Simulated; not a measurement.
# SiMo3 under compression: one row to predict

The cell was reached from a generator's guess, though it ends in a space group that the part of the Crystallography Open Database at hand lists for this formula.

Level of theory: DFT PBE, scalar-relativistic, plane waves, PAW. Cutoff 420 eV, Γ-centred 6×6×6 mesh (8-atom cell), Gaussian smearing of 0.10 eV, no spin polarisation.

```
CELL_PARAMETERS angstrom
4.90639 0.00000 0.00000
0.00000 4.90639 0.00000
0.00000 0.00000 4.90639
ATOMIC_POSITIONS crystal
Si 0.50000 0.50000 0.50000
Si 0.00000 0.00000 0.00000
Mo 0.00000 0.50000 0.75000
Mo 0.00000 0.50000 0.25000
Mo 0.50000 0.25000 0.00000
Mo 0.50000 0.75000 0.00000
Mo 0.25000 0.00000 0.50000
Mo 0.75000 0.00000 0.50000
```

The cell was set to several volumes, with shape and atoms relaxed at each where symmetry leaves them free. Pressure is positive in compression, and energies count from the lowest row. No row has a gap on its mesh.

| row | V (Å³/atom) | P (GPa) | ΔE (meV/atom) |
| --- | --- | --- | --- |
| 1 | 12.992 | 41.78 | 205.1 |
| 2 | 13.435 | ? | ? |
| 3 | 13.878 | 17.50 | 45.2 |
| 4 | 14.321 | 8.04 | 10.6 |
| 5 | 14.764 | -0.01 | 0.0 |
| 6 | 15.207 | -6.86 | 10.0 |
| 7 | 15.650 | -12.70 | 37.4 |
| 8 | 16.240 | -19.16 | 96.7 |

**Question.** Find B = −V·ΔP/ΔV from rows 4 and 6 and from rows 1 and 3, and from the two its slope B′ and its value B0 at zero pressure.

**Answer.** Rows 4 and 6 give −(14.321 + 15.207)/2 × (-6.86 − (8.04))/(15.207 − 14.321) = 248.3 GPa at a mean pressure of 0.59 GPa. Rows 1 and 3 give −(12.992 + 13.878)/2 × (17.50 − (41.78))/(13.878 − 12.992) = 368.2 GPa at a mean pressure of 29.64 GPa. So B′ = (368.2 − 248.3)/(29.64 − (0.59)) = 4.13 and B0 = 248.3 − 4.13 × (0.59) = 245.9 GPa. A third-order Birch–Murnaghan fit to all the energies gives B0 = 247.4 GPa and B′ = 4.4.

**Question.** Estimate the pressure and energy of row 2.

**Answer.** From row 5, V0 = 14.764 × (1 + (-0.01)/245.9) = 14.763 Å³/atom. Murnaghan's form P = (B0/B′)·[(V0/V)^B′ − 1] gives (245.9/4.13) × [(14.763/13.435)^4.13 − 1] = 28.34 GPa; the computed pressure is 28.64 GPa, so the estimate is off by -0.30 GPa. The work of compression from row 3, with the mean of the two pressures, gives ΔE = 45.2 + (28.34 + 17.50)/2 × (13.878 − 13.435)/160.2 × 1000 = 108.6 meV/atom (1 eV/Å³ = 160.2 GPa); the computed value is 108.4 meV/atom.

All volumes keep the k mesh of the relaxed cell. A later test with randomly moved atoms came back to the same energy, though modes that don't fit the test's cell weren't probed.

Wall times with 8 atoms in the input, where recorded: PBE single point (7 runs), 5.5 to 9.2 s each; PBE cell relaxation (2 runs), 12 to 53 s each. They ran on one thread of Intel Xeon at 2.7 GHz. Launch command: `dft run input.yaml --threads 1 --pin off --max-ram 2560MiB --backend cpu --events-out ev --progress --plain --runs-dir out`. The times give a sense of scale, and aren't a controlled comparison. The hosts were shared, and the program was a development build.
